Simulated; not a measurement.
Below is a relaxed structure of BeH₂. The cell was found from a structure generator's guess, not taken from experiment.

Theory: DFT PBE, scalar-relativistic, plane waves, PAW. Cutoff 420 eV, Γ-centred mesh, Gaussian smearing, no spin polarisation.

```cif
data_structure
_symmetry_space_group_name_H-M 'P 1'
_symmetry_Int_Tables_number 1
_cell_length_a 5.8241
_cell_length_b 5.8241
_cell_length_c 4.0726
_cell_angle_alpha 98.120
_cell_angle_beta 98.120
_cell_angle_gamma 133.028
_cell_volume 94.43
loop_
_atom_site_label
_atom_site_type_symbol
_atom_site_fract_x
_atom_site_fract_y
_atom_site_fract_z
_atom_site_occupancy
Be1 Be 0.67379 0.32621 0.50000 1
Be2 Be 0.32621 0.67379 0.50000 1
Be3 Be 0.50000 0.50000 0.00000 1
H1 H 0.00000 0.50000 0.50000 1
H2 H 0.50000 0.00000 0.50000 1
H3 H 0.49019 0.28993 0.18968 1
H4 H 0.71007 0.50981 0.81032 1
H5 H 0.28993 0.49019 0.18968 1
H6 H 0.50981 0.71007 0.81032 1
```

Formation energies are uncorrected and refer to the elements' standard structures at the same level (H₂ as a molecule).

Q: Find its symmetry and describe it.

A: C2/m (No. 12). Conventional cell: a = 4.642 Å, b = 10.683 Å, c = 4.073 Å, β = 110.8°. Around Be on a site of symmetry 2 lie 4 H at 1.42 Å; Be on a site of symmetry 2/m has 4 H at 1.51 Å; H on a site of symmetry -1 has 2 Be at 1.42 Å; H on a site of symmetry 1 is surrounded by 1 Be at 1.42 Å and 1 Be at 1.51 Å.

Q: How far does it lie from the elements in energy?

A: +0.148 eV/atom. It can't be a ground state, since the elements alone are lower.

Q: Is it a metal?

A: No, the gap on the 8×8×8 mesh is 2.45 eV.

Q: From what recipe could a structure generator have reached it?

A: One such recipe: 4-connected net, bridging atoms on its edges, bridges bent (C2/m, No. 12). Other recipes can lead to the same cell.

The last run used an 8×8×8 mesh for its 9-atom cell and Gaussian smearing of 0.02 eV. Kohn–Sham gaps at this level usually fall short of measured ones. With hydrogen, zero-point motion can shift formation energies by some tens of meV/atom. Symmetry constrained the relaxation, so the result can be a saddle point. Another cell of BeH2 relaxed alike, in Cc, lies 212 meV/atom lower, so this cell isn't the stable form at this level.

Wall-clock times, where recorded: PBE single point (9 atoms), 3.5 s; PBE cell relaxation (3 runs, 9 to 18 atoms), 48 to 60 s each. They ran on one thread of Arm Neoverse V2. Launch command: `dft run input.yaml --threads 1 --pin off --max-ram 2560MiB --backend cpu --events-out ev --progress --plain --runs-dir out`. This isn't a like-for-like benchmark. The hosts were shared with other jobs. The program was a development build.
